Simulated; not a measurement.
# YHg (Fm-3m): convergence with scf exx energy threshold

Aim: find how far scf exx energy threshold must go before the results for YHg settle, at HSE06. This setting moves, with any that are tied to it; all else stays.

Program: an electronic-structure code. These are calculated values, not measurements. Logs are shortened: lines on timing, memory, paths and dates and some standing lists are left out, and cuts for length are marked.

## 1. Starting point

It takes space group Fm-3m (No. 225, cubic). Conventional cell: a = 6.234 Å, b = 6.234 Å, c = 6.234 Å, α = 90.00°, β = 90.00°, γ = 90.00°. Y (site symmetry m-3m) is surrounded by 6 Hg at 3.12 Å. Hg (site symmetry m-3m) has 6 Y at 3.12 Å as nearest neighbours.

The cell was built by a generator and needn't be a form met in nature.

## 2. With scf exx energy threshold 0.01

The input, input.yaml:

```yaml
crystal:
  lattice:
    - [0.0, 3.11688071, 3.11688071]
    - [3.11688071, 0.0, 3.11688071]
    - [3.11688071, 3.11688071, 0.0]
  atoms:
    - { symbol: "Y", position: [0.0, 0.0, 0.0] }
    - { symbol: Hg, position: [0.5, 0.5, 0.5] }
hamiltonian:
  xc: hse06
  pseudopotentials: { kind: paw, level: accurate }
kpoints:
  mp_grid: { grid: [4, 4, 4] }
scf:
  occupations: { method: gaussian, width: 0.1 }
  exx: { energy_threshold: 0.01 }
output:
  forces: true
  stress: true
  eigenvalues: true
```

Potentials or basis: built-in PAW earlier set.

Launch:

```
> dft run input.yaml --threads 2 --pin off --max-ram 5632MiB --backend cpu --events-out ev --progress --plain --runs-dir out
```

Wall time 73 s (2 threads of Arm Neoverse V1, shared host); peak memory 5 GiB.

What came out:

| Property | Result |
| --- | --- |
| Free energy | -17702.3747 eV |
| Pressure | -2.0 GPa |
| Band gap on the k mesh | none (metal or under the smearing width) |

## 3. With scf exx energy threshold 0.001

input.yaml, as its differences from that of step 2:

```diff
@@ -15,3 +15,3 @@
   occupations: { method: gaussian, width: 0.1 }
-  exx: { energy_threshold: 0.01 }
+  exx: { energy_threshold: 0.001 }
 output:
```

Potentials or basis: built-in PAW earlier set.

Launch:

```
> dft run input.yaml --threads 2 --pin off --max-ram 5632MiB --backend cpu --events-out ev --progress --plain --runs-dir out
```

Run time: 72 s. Hardware: 2 threads of Arm Neoverse V1, shared host; peak memory 5 GiB.

What came out:

```
Free energy            : -17702.3747 eV
Pressure               : -2.0 GPa
Band gap on the k mesh : none (metal or under the smearing width)
```

## 4. With scf exx energy threshold 0.0001

input.yaml, as its differences from that of step 3:

```diff
@@ -15,3 +15,3 @@
   occupations: { method: gaussian, width: 0.1 }
-  exx: { energy_threshold: 0.001 }
+  exx: { energy_threshold: 0.0001 }
 output:
```

Launch:

```
> dft run input.yaml --threads 2 --pin off --max-ram 5632MiB --backend cpu --events-out ev --progress --plain --runs-dir out
```

Run time: 73 s. Hardware: 2 threads of Arm Neoverse V1, shared host; peak memory 5 GiB.

Results:

| Quantity | Value |
| --- | --- |
| Free energy | -17702.3747 eV |
| Pressure | -2.0 GPa |
| Band gap on the k mesh | none (metal or under the smearing width) |

## 5. With scf exx energy threshold 1e-05

input.yaml, as its differences from that of step 4:

```diff
@@ -15,3 +15,3 @@
   occupations: { method: gaussian, width: 0.1 }
-  exx: { energy_threshold: 0.0001 }
+  exx: { energy_threshold: 1.0e-05 }
 output:
```

Launch:

```
> dft run input.yaml --threads 2 --pin off --max-ram 5632MiB --backend cpu --events-out ev --progress --plain --runs-dir out
```

Run time: 73 s. Hardware: 2 threads of Arm Neoverse V1, shared host; peak memory 5 GiB.

The run converged. Its results:

```
Free energy            : -17702.3747 eV
Pressure               : -2.0 GPa
Band gap on the k mesh : none (metal or under the smearing width)
```

## 6. With scf exx energy threshold 1e-06

input.yaml, as its differences from that of step 5:

```diff
@@ -15,3 +15,3 @@
   occupations: { method: gaussian, width: 0.1 }
-  exx: { energy_threshold: 1.0e-05 }
+  exx: { energy_threshold: 1.0e-06 }
 output:
```

Potentials or basis: built-in PAW earlier set.

Launch:

```
> dft run input.yaml --threads 2 --pin off --max-ram 5632MiB --backend cpu --events-out ev --progress --plain --runs-dir out
```

Wall time 73 s (2 threads of Arm Neoverse V1, shared host); peak memory 5 GiB.

The run converged. Its results:

| Item | Value |
| --- | --- |
| Free energy | -17702.3747 eV |
| Pressure | -2.0 GPa |
| Band gap on the k mesh | none (metal or under the smearing width) |

## 7. With scf exx energy threshold 1e-07

input.yaml, as its differences from that of step 6:

```diff
@@ -15,3 +15,3 @@
   occupations: { method: gaussian, width: 0.1 }
-  exx: { energy_threshold: 1.0e-06 }
+  exx: { energy_threshold: 1.0e-07 }
 output:
```

Potentials or basis: built-in PAW earlier set.

Launch:

```
> dft run input.yaml --threads 2 --pin off --max-ram 5632MiB --backend cpu --events-out ev --progress --plain --runs-dir out
```

The program printed:

```text
Warning: output.stress: scf.convergence.dr2_threshold = 1e-7 eV (the SCF's general default) is looser than the 2e-10 eV advised for a printed stress (1e-10 eV for each atom of the cell: 2). What an SCF threshold leaves in a stress goes as its square root, and in the free energy as the threshold itself, and one threshold admits the most on a small cell: of the crystals measured, under no hybrid functional and no lock of the moments, on runs that ended without the residual-converged pass, on stresses that held no estimate of that error, the worst erred by over 100 MPa in a component at 1e-7 eV an atom and by under 5 at 1e-10. Set scf.convergence.dr2_threshold to 2e-10 eV or tighter. The threshold is an SCF's pass mark: one that does not reach it within its budget of iterations ends unconverged, or closes short of it on a stop that the run arms, and scf.convergence.dr2_threshold's page says what that costs each kind of run
Warning: output.stress: scf.exx.energy_threshold = 1e-7 eV is looser than the 2e-8 eV advised for a stress under a hybrid functional (1e-8 eV for each atom of the cell: 2). Every SCF of the exchange loop can meet its threshold on dr2 while the loop round them stops early: no threshold on dr2 bounds what that leaves in the stress. Set scf.exx.energy_threshold to 2e-8 eV or tighter. The threshold is the loop's pass mark: a loop that does not reach it within its budget of cycles ends unconverged, and scf.exx.energy_threshold's page has the law
Warning: RAYON_NUM_THREADS=2 ignored (pool sized by the plan → 2); use --threads N
Engine: dft, aarch64-unknown-linux-gnu
Pseudopotentials: kind: paw, level: accurate
Pseudopotential: Y, paw, valence charge 11, recommended cutoff 480 eV (high), Y.paw
Pseudopotential: Hg, paw, valence charge 20, recommended cutoff 1000 eV (high), Hg.paw
Functional definition: HSE06
  parameter a = 0.25
  parameter omega = 0.11/bohr
  exchange = pbe_x - a*pbe_x_sr(omega) + a*exact_x_sr(omega)
  correlation = pbe_c
Crystal: 2 atoms, lattice volume = 60.561 Å³
Basis set: ecut = 1000 eV, 4285 PW (Γ), exchange–correlation on 96×96×96 points (8 copies of the dense FFT grid, shifted against one another)
Bands: 20, of which v1, the nominal top of the filled ones, is band 16 counted from 1 (15 counted from 0)
Symmetry: 48 space group operations
Space group: Fm-3m (ITA 225), of the structure as read, at distance tolerance 3.9e-5 Å
k-points: 8 of 64
Non-local potential: Y, projectors of the file, l = 0: 2, l = 1: 2, l = 2: 2, l = 3: 1
Non-local potential: Hg, projectors of the file, l = 0: 2, l = 1: 2, l = 2: 2, l = 3: 1
PAW form: soft (Blöchl's): semilocal exchange-correlation on the pseudo side does not see the compensation charge
PAW frozen core: Y, regenerated for the run's functional, and the local potential with it (the file was generated under x = pbe(κ = 0.804, μ = 0.2195149727645171), c = pbe(β = 0.06672455060314922))
PAW frozen core: Hg, regenerated for the run's functional, and the local potential with it (the file was generated under x = pbe(κ = 0.804, μ = 0.2195149727645171), c = pbe(β = 0.06672455060314922))
PAW one-centre angular grid: Y, 590 points (default); XC on 64 Gauss nodes
PAW one-centre angular grid: Hg, 590 points (default); XC on 64 Gauss nodes
Initial density: superposition of atomic densities (chi_scale 0.1, normalization cell, long waves kept (reshape's long-wave potential 0.00 eV rms))
Initial wavefunctions: pseudopotential atomic-orbital guess
[... 28 lines left out ...]
hybrid outer 1: dexx = +1.359e-2 eV, tail = 8.52e-6 eV
Exchange kernel: α = 0.2500, screened, ω = 0.2079 Å⁻¹, Wigner–Seitz truncation, v(0) = 1037.4492 eV·Å³, q-mesh 4×4×4, nearest image of the exchange supercell L = 17.63 Å, pair-density grid 27×27×27, without the augmentation charges, whose exchange is taken in its separable form by FFT convolution over the k-point mesh (sized by the pseudopotential files, 40×40×40 at the most), smooth part of the exact exchange by density-matrix convolution
Frozen-core exchange: fock
SCF iter   1: F=—  HF=-17702.374704 eV  |F-HF|=—  |Δ(HF+E_count)|=         —  Δρ=3.97e-5  dr2=2.33e-7  ethr=1.37e-7  ⟨swp⟩=4.8  Hψ=435  notcnv=0
preconditioner: auto → Kerker (q_TF=auto, 2.440 Å⁻¹)  [metal: Δε(μ)=0.086 eV  Ē_g=9.384 eV  σ=0.100 eV  W_gap=0.44  n_scr=14 (ndim 8)  ℏωp=18.5 eV  f_vac=0.000  D(μ)=5.83/eV (n_scr^D=64)]
SCF iter   2: F=—  HF=-17702.374704 eV  |F-HF|=—  |Δ(HF+E_count)|=   3.03e-7  Δρ=2.46e-5  dr2=1.21e-7  ethr=6.28e-10  ⟨swp⟩=4.6  Hψ=416  notcnv=0
SCF iter   3: F=—  HF=-17702.374704 eV  |F-HF|=—  |Δ(HF+E_count)|=   6.20e-9  Δρ=4.26e-6  dr2=1.22e-8  ethr=3.65e-10  ⟨swp⟩=3.4  Hψ=338  notcnv=0
SCF iter   4: F=-17702.374704 eV  HF=-17702.374704 eV  |F-HF|=4.55e-10  |Δ(HF+E_count)|=  9.31e-10  Δρ=1.50e-6  dr2=9.58e-10  ethr=3.76e-11  ⟨swp⟩=3.8  Hψ=369  notcnv=0
SCF 3 converged in 4 iterations: F = -17702.374704 eV  dr2 = 9.58e-10
  Residual-converged pass: ⟨swp⟩=4.0  Hψ=414  notcnv=0  max |occ|·‖R‖ = 7.4e-7 eV (tolerance 7.7e-7 eV)  dr2=9.48e-10  dr2_onsite=1.84e-11  max |Δocc| = 4.6e-11
hybrid outer 2: dexx = +3.939e-7 eV, tail = 4.24e-9 eV, Δε = 1.42e-3 eV (about 3.29e-5 eV left of the loop's levels)
hybrid SCF converged: 2 outer / 10 inner (+9 warm-up), last move |dexx| = 3.94e-7 eV, tail = 4.24e-9 eV
Stability not checked: this state was not tested for a lower state beside it, because the functional holds exact exchange (a hybrid, or Hartree-Fock), whose exchange loop this test does not read (fock_operator; see scf.lower_state_search)
Free energy (F): -17702.374704 eV
Frozen-core exchange: fock
Harris-Foulkes:  -17702.374704 eV  (|F-HF|=4.55e-10)
Internal energy: -17702.345545 eV  (E = F + TS)
E sigma→0 (E₀):  -17702.360125 eV
Entropy (-TS):   -0.029159 eV (-14.579 meV/atom)
Fermi energy:    10.730273 eV
--- Per-component energies (eV) ---
  E_band       = -658.135556
  E_kinetic    = 1306.819534
  E_local      = -5321.698141  (includes V_loc(G=0)·N_el)
  E_nonlocal   = 1276.000948
  E_hartree    = 1525.918314
  E_xc         = -428.402180
  E_vxc        = -468.638701  (∫ρ·V_xc dr)
  E_exx        = -103.722755  (= α·E_x^exact, valence–valence)
  E_paw        = -12642.368082  (= ΣΔE_a, less E_core_relax)
  E_vpaw       = -295.011277  (= ΣTr[D̂ρ^β], less what the cores' own moments, if any, meet on the grid)
  E_core_relax = -0.000019  (the energy of the cores' relaxation)
  E_aug_tail   = 0.000083  (compensation charges beyond the density's cutoff)
  E_ewald      = -3312.686929
  E_core_change = -2.206319  (= ΣΔE_core)
  E_smearing   = -0.029159  (= −TS)
  E_closure    = -0.000000  (closes the sum)
  Σ components = -17702.374704   (vs F -17702.374704, Δ=0.00e0)
--- Forces (eV/Å), atoms counted from 1 ---
  atom   1  Y     -0.00000000     0.00000000     0.00000000
  atom   2  Hg     0.00000000    -0.00000000     0.00000000
  max |Σ_I F_I| component: 2.12e-29 eV/Å
--- Stress (GPa, compression-positive) ---
       -1.978562      -0.000000       0.000000
        0.000000      -1.978562       0.000000
        0.000000       0.000000      -1.978562
  P = ⅓ Tr σ = -1.9786 GPa (-19.786 kbar)
--- Band table (eV; the first three rows and the last of 8) ---
  k-point 0: bands = ["-109.7067", "-56.7320", "-56.7320", "-56.7320", "-36.0196", "-14.5760", "-14.5760", "-14.5760", "1.9480", "1.9480", "2.1198", "2.1198", "2.1198", "2.8514", "13.0952", "13.0952", "13.0952", "14.2601", "14.2601", "16.2629"]
  k-point 1: bands = ["-109.7067", "-56.7319", "-56.7319", "-56.7317", "-36.0167", "-14.6252", "-14.5853", "-14.5853", "2.0582", "2.0582", "2.1341", "2.2109", "2.2109", "3.8151", "10.7748", "12.1112", "12.1112", "13.7201", "13.7201", "14.6853"]
  k-point 2: bands = ["-109.7067", "-56.7317", "-56.7317", "-56.7314", "-36.0137", "-14.6746", "-14.5949", "-14.5949", "2.1491", "2.1561", "2.1561", "2.3259", "2.3259", "5.7632", "7.7418", "11.1169", "11.1169", "14.1732", "14.1732", "14.5974"]
  k-point 7: bands = ["-109.7067", "-56.7316", "-56.7315", "-56.7315", "-36.0125", "-14.6308", "-14.6308", "-14.6162", "1.9883", "2.1655", "2.1862", "2.1862", "2.3928", "5.7039", "10.1000", "10.1000", "10.7510", "14.5106", "14.5106", "14.7064"]
```

It took 73 s on 2 threads of Arm Neoverse V1, shared host; peak memory 5 GiB.

What came out:

| Property | Result |
| --- | --- |
| Free energy | -17702.3747 eV |
| Pressure | -2.0 GPa |
| Band gap on the k mesh | none (metal or under the smearing width) |

## 8. The series at a glance

```csv
scf exx energy threshold,"energy less the tightest run, at zero smearing (meV/atom)",SCF cycles,CPU time (s),peak memory (GiB)
0.01,0.00,18,140,5
0.001,0.00,18,140,5
0.0001,0.00,18,140,5
1e-05,0.00,18,140,5
1e-06,0.00,18,140,5
1e-07,0.00,19,140,5
```

Against the tightest run, the energy stays within 1 meV/atom from 0.01 on. The tightest run that finished is the yardstick and may itself not be fully converged.

Caveats: all runs use coarse meshes; the PAW data sets come from PBE, with cores solved anew for the run's functional, which leaves a small shift of forces and pressure; the thresholds are loose for stress.
